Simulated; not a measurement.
N started on an Al site in zincblende AlN, 64 atoms, charge −2

All numbers come from an electronic-structure code (PAW, plane waves, no spin–orbit coupling) at the single k point (¼, ¼, ¼) without its symmetry partners. The atoms were relaxed with PBEsol in a fixed cell; other functionals are single points on those atoms unless said otherwise. The valence top and gap of the host come from its small cell on a dense mesh, with the band extrema sought between the mesh points, lined up by the mean potential, PBEsol gap 3.19 eV, HSE06 gap 4.55 eV. The charge correction uses an assumed dielectric constant of 8.5.

Relaxed structure:

```
Al N
1.0
     8.75544    0.00000    0.00000
     0.00000    8.75544    0.00000
     0.00000    0.00000    8.75544
Al N
31 33
Direct
  0.99965 0.99989 0.00046
  0.99718 0.99974 0.50048
  0.99891 0.49998 0.00042
  0.00196 0.49959 0.50049
  0.49963 0.99955 0.00206
  0.49952 0.99913 0.50054
  0.49968 0.49964 0.99861
  0.24948 0.24948 0.99976
  0.25075 0.25175 0.50475
  0.25068 0.74990 0.00139
  0.24986 0.74796 0.49960
  0.74954 0.25082 0.00209
  0.74931 0.24896 0.50415
  0.74979 0.75031 0.99737
  0.74596 0.74272 0.49765
  0.25053 0.99865 0.25079
  0.24957 0.00038 0.75063
  0.24705 0.50047 0.25009
  0.25176 0.49634 0.74826
  0.74845 0.99924 0.25144
  0.74917 0.99816 0.74974
  0.75000 0.50919 0.25132
  0.75009 0.49894 0.75246
  0.99781 0.25089 0.25064
  0.00095 0.24903 0.75132
  0.00301 0.75093 0.24977
  0.99830 0.74977 0.74944
  0.49716 0.25011 0.25278
  0.49550 0.25156 0.74934
  0.50089 0.74268 0.25461
  0.49979 0.74616 0.74826
  0.56707 0.51494 0.43373
  0.12400 0.12497 0.12633
  0.12117 0.12168 0.62563
  0.12223 0.62500 0.12176
  0.12413 0.62525 0.62714
  0.62464 0.12663 0.12813
  0.62445 0.12448 0.62667
  0.62578 0.62601 0.11965
  0.64150 0.63539 0.64155
  0.37501 0.37466 0.12611
  0.36099 0.36064 0.63959
  0.37642 0.87598 0.12522
  0.37425 0.87500 0.62594
  0.87442 0.37685 0.12568
  0.87557 0.37407 0.62610
  0.87432 0.87553 0.12544
  0.87415 0.87516 0.62387
  0.37411 0.12489 0.37629
  0.37483 0.12188 0.87920
  0.35404 0.63983 0.35729
  0.37354 0.62487 0.87619
  0.87211 0.12614 0.37546
  0.87392 0.12452 0.87644
  0.88206 0.62635 0.37454
  0.87706 0.62472 0.87702
  0.12363 0.37276 0.37512
  0.12195 0.37453 0.87876
  0.12251 0.87879 0.37586
  0.12421 0.87506 0.87587
  0.63433 0.37625 0.37121
  0.62519 0.37267 0.87682
  0.62479 0.87539 0.37526
  0.62399 0.87677 0.87632
```

Chemical potentials μ are those of reference phases of the elements at zero temperature by the same functional (the usual solids, diamond for C, grey Sn, and the molecules H2, N2, O2, F2, Cl2, Br2 and S8).

| functional | E(defect) − E(host) − Σ nμ + q·E_VBM (eV) | monopole (eV) | alignment (eV) | formation energy at E_F = VBM (eV) | moment (μB) | wall time, shared host |
| --- | --- | --- | --- | --- | --- | --- |
| PBEsol | 13.83 | 1.10 | 0.15 | 15.08 | 0 (no spin) | 46 s on 7 threads of Neoverse-V2 (relaxation) |
| HSE06 | 16.56 | 1.10 | 0.18 | 17.84 | 0 (no spin) | 2 min on 7 threads of Neoverse-V2 |

Problem. How does the monopole term follow by hand for this cubic cell?

Solution. q²·α·e²/(4πε₀)/(2εL) with the Madelung constant α = 2.837 and e²/4πε₀ = 14.40 eV·Å: 4 × 2.837 × 14.40 / (2 × 8.5 × 8.755) = 1.10 eV.

HSE06 one-electron levels near the gap (the ten most localised at most), from the host's valence top, not corrected for the charge's images:

```tsv
level (eV)	spin	filling	atoms sharing it	element of the atom with most weight
-0.28	both	2.00	29.1	spread
-0.22	both	2.00	27.3	spread
-0.16	both	2.00	15.2	N
0.38	both	2.00	7.6	N
0.95	both	2.00	5.9	N
1.71	both	2.00	7.0	N
2.31	both	2.00	5.4	N
4.55	both	0.00	4.1	N
```

All elements are taken at their own reference at once; growth conditions shift these energies, within the limits that competing phases set.

One k point and a cell of this size can leave errors of several tenths of an eV in such numbers.
